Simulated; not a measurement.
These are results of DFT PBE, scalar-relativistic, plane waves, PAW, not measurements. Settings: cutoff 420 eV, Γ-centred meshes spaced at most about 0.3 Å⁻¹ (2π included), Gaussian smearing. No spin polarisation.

All energies are static (0 K, no zero-point motion).

Two forms of Lu₂NF₃ were relaxed alike.

1. Space group P-4m2 (No. 115), tetragonal, a = 3.825 Å, c = 5.495 Å. Lu has 2 F at 2.25 Å, 2 N at 2.25 Å and 4 F at 2.47 Å; N has 4 Lu at 2.25 Å and 6 F at 2.70–2.75 Å; F on its first site has 4 Lu at 2.25 Å, 4 N at 2.70 Å and 2 F at 2.75 Å; around F on its second site lie 4 Lu at 2.47 Å and 6 F at 2.70–2.75 Å; around F on its third site lie 4 Lu at 2.47 Å, 4 F at 2.70 Å and 2 N at 2.75 Å.

2. Space group P2_1 (No. 4), monoclinic, a = 5.613 Å, b = 5.506 Å, c = 5.690 Å, β = 101.9°. Lu on its first site has 4 F at 2.17–2.30 Å, 2 N at 2.26–2.28 Å and 1 F at 2.59 Å; Lu on its second site has 5 F at 2.23–2.44 Å and 2 N at 2.25–2.26 Å; around N lie 4 Lu at 2.25–2.28 Å; F on its first site has 1 Lu at 2.17 Å, 1 Lu at 2.36 Å and 1 Lu at 2.59 Å; F on its second site has 2 Lu at 2.25–2.28 Å and 1 Lu at 2.44 Å; 1 more site not described.

Question: Which is lower in energy, and by how much?

Answer: Cell 2 is lower, by 62 meV/atom. Cell 1 has space group P-4m2 (No. 115), 13.4 Å³/atom and a gap of 2.08 eV on its mesh; cell 2 has space group P2_1 (No. 4), 14.3 Å³/atom and a gap of 2.47 eV. Counting F or N atoms around Lu (for each partner element, those within 1.25 times its shortest distance or 1.15 times the sum of covalent radii, where it is the nearest in units of that sum or under 1.3), cell 1 has Lu 8 and cell 2 has Lu 7. The lower one is the more open, so pressure narrows the difference. Both come from invented guesses.

Kohn–Sham gaps at this level usually fall short of measured ones. Cells relaxed within their symmetry can be saddle points.
